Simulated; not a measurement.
RbCl in the rocksalt structure, relaxed with r2SCAN in a PAW code. The symmetry is Fm-3m (No. 225, cubic); conventional cell a = 6.612 Å, 36.13 Å³ an atom. Around Rb lie 6 Cl at 3.31 Å; around Cl lie 6 Rb at 3.31 Å.

The axes x, y and z are those of this cell:
```
CELL_PARAMETERS angstrom
0.00000 3.30581 3.30581
3.30581 0.00000 3.30581
3.30581 3.30581 0.00000
ATOMIC_POSITIONS crystal
Rb 0.00000 0.00000 0.00000
Cl 0.50000 0.50000 0.50000
```

Unstrained: With PBE the gap is 4.957 eV and direct, at Γ. r2SCAN gives a direct gap of 5.556 eV at Γ. HSE06 gives a direct gap of 6.250 eV at Γ. Meshes: PBE 6×6×6, r2SCAN 6×6×6, HSE06 4×4×4. Strains are changes of length per length, and xy shears are angles. After each strain the atoms were relaxed again with r2SCAN within the symmetry that the strain leaves, so tilts or polar shifts that break it weren't tested; points keep the names that they have in the unstrained zone. (Simulation; spin polarisation is off.)

(1) One strain changed the r2SCAN stress by xx -0.70, yy -0.10, zz -0.10 GPa (compression positive) and the gap by -0.070 eV (PBE), -0.071 eV (r2SCAN), -0.075 eV (HSE06). Which kind of strain was it, and roughly how large?

(2) Apply isotropic -5.0 % on every length. How far does the gap move, against the unstrained cell?

(3) Estimate what uniaxial -0.5 % along z, other directions held does to the gap.

(4) One strain changed the r2SCAN stress by xx -0.76, yy -0.76, zz -0.02 GPa (compression positive) and the gap by -0.128 eV (PBE), -0.131 eV (r2SCAN), -0.136 eV (HSE06). Which kind of strain was it, and roughly how large?

(5) Apply xy shear, engineering strain (angle) +3.0 %. How far does the gap move, against the unstrained cell?

## Answers

(1) Uniaxial +2.0 % along x, other directions held. The pattern of the stress gives the kind; the size needs the stiffness, so it is an estimate.

(2) PBE: the gap goes from 4.957 to 5.486 eV (+0.529 eV). r2SCAN: the gap goes from 5.556 to 6.097 eV (+0.541 eV). HSE06: the gap goes from 6.250 to 6.816 eV (+0.566 eV). The r2SCAN energy rises by 53.4 meV an atom.

(3) PBE: the gap goes from 4.957 to 4.969 eV (+0.012 eV). r2SCAN: the gap goes from 5.556 to 5.568 eV (+0.012 eV). HSE06: the gap goes from 6.250 to 6.263 eV (+0.013 eV). The r2SCAN energy rises by 0.1 meV an atom.

(4) Epitaxial +2.0 % in the xy plane, free normal strain -0.44 %. The pattern of the stress gives the kind; the size needs the stiffness, so it is an estimate.

(5) PBE: the gap goes from 4.957 to 4.934 eV (-0.023 eV); with r2SCAN the top three valence levels at Γ, degenerate before, become 1+1+1 from the top over 39 meV. r2SCAN: the gap goes from 5.556 to 5.534 eV (-0.022 eV). HSE06: the gap goes from 6.250 to 6.227 eV (-0.023 eV). The r2SCAN energy rises by 0.5 meV an atom.

The meshes of the hybrids are coarse, so their gaps aren't converged to the digits shown.

The splittings at Γ are without spin-orbit coupling, which regroups them where it is of like size.

Wall times with 2 atoms in the input: PBE single point (6 runs), 0.51 to 1.2 s each; r2SCAN single point (6 runs), 1.3 to 2.7 s each; HSE06 single point (6 runs), 8.9 to 14 s each. They ran on 4 threads of Arm Neoverse V1. Launch command: `dft run input.yaml --threads 4 --pin off --max-ram 4608MiB --backend cpu --events-out ev --progress --plain --runs-dir out`. This isn't a like-for-like benchmark. The hosts were shared with other jobs. The program was a development build.
